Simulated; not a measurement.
# K2Se: the cell at several levels of theory

Aim: relax K2Se (antifluorite) with PBE, r2SCAN, PBEsol, LDA and HSE06 and see how far the functionals disagree on the cell.

Program: an electronic-structure code. PAW datasets, plane waves, zero pressure. Calculated at 0 K for a non-magnetic cell.

**1. The cell**

It is cubic, Fm-3m (No. 225); conventional cell a = 7.384 Å, 33.55 Å³ an atom. Around Se lie 8 K at 3.20 Å; around K lie 4 Se at 3.20 Å.

Structure file:

```cif
data_structure
_symmetry_space_group_name_H-M 'Fm-3m'
_symmetry_Int_Tables_number 225
_cell_length_a 7.3838
_cell_length_b 7.3838
_cell_length_c 7.3838
_cell_angle_alpha 90.000
_cell_angle_beta 90.000
_cell_angle_gamma 90.000
_cell_volume 402.57
loop_
_atom_site_label
_atom_site_type_symbol
_atom_site_symmetry_multiplicity
_atom_site_Wyckoff_symbol
_atom_site_fract_x
_atom_site_fract_y
_atom_site_fract_z
_atom_site_occupancy
Se1 Se 4 a 0.00000 0.00000 0.00000 1
K1 K 8 c 0.25000 0.75000 0.75000 1
```

**2. PBE: cell and atoms**

Input file input.yaml:

```yaml
crystal:
  lattice:
    - [0.0, 3.6918916997, 3.6918916997]
    - [3.6918916997, 0.0, 3.6918916997]
    - [3.6918916997, 3.6918916997, 0.0]
  atoms:
    - { symbol: Se, position: [0.0, 0.0, 0.0] }
    - { symbol: K, position: [0.25, 0.25, 0.25] }
    - { symbol: K, position: [0.75, 0.75, 0.75] }
kpoints:
  mp_grid: { grid: [6, 6, 6] }
hamiltonian:
  xc: pbe
scf:
  occupations: { method: fermi_dirac, width: 0.02 }
relax:
  f_tol: 0.005
  cell: {}
```

Started as:

```sh
> dft run input.yaml --threads 2 --pin off --max-ram 2211MiB --backend cpu --events-out ev --progress --plain --runs-dir out
```

Further steps of the session: Relaxation with r2SCAN; PBEsol: cell and atoms; Relaxing with LDA; Relaxation with HSE06.

**Question.** What will these runs give? Wanted: for each run, a; volume; space group; SCF geometries.

As calculated:

| level | a (Å) | volume (Å³/atom) | space group | SCF geometries |
| --- | --- | --- | --- | --- |
| PBE | 7.744 | 38.701 | Fm-3m | 5 |
| r2SCAN | 7.681 | 37.763 | Fm-3m | 4 |
| PBEsol | 7.604 | 36.646 | Fm-3m | 4 |
| LDA | 7.458 | 34.568 | Fm-3m | 5 |
| HSE06 | 7.704 | 38.098 | Fm-3m | 4 |

**Reading.** From the start to the first minimum the volume moved by +15.4 %. LDA gives the smallest cell and PBE the largest; they differ by 12.0 % in volume, a mean of 3.8 % in length. The meshes differ: PBE 6×6×6, r2SCAN 6×6×6, PBEsol 6×6×6, LDA 6×6×6, HSE06 4×4×4.

Wall times with 3 atoms in the input: LDA relaxation, 5.3 s; PBEsol relaxation, 5.3 s; PBE relaxation, 5.5 s; r2SCAN relaxation, 12 s; HSE06 relaxation, 86 s. They ran on 2 threads of Arm Neoverse V1. The times give a sense of scale, and aren't a controlled comparison. The hosts were shared, and the program was a development build.
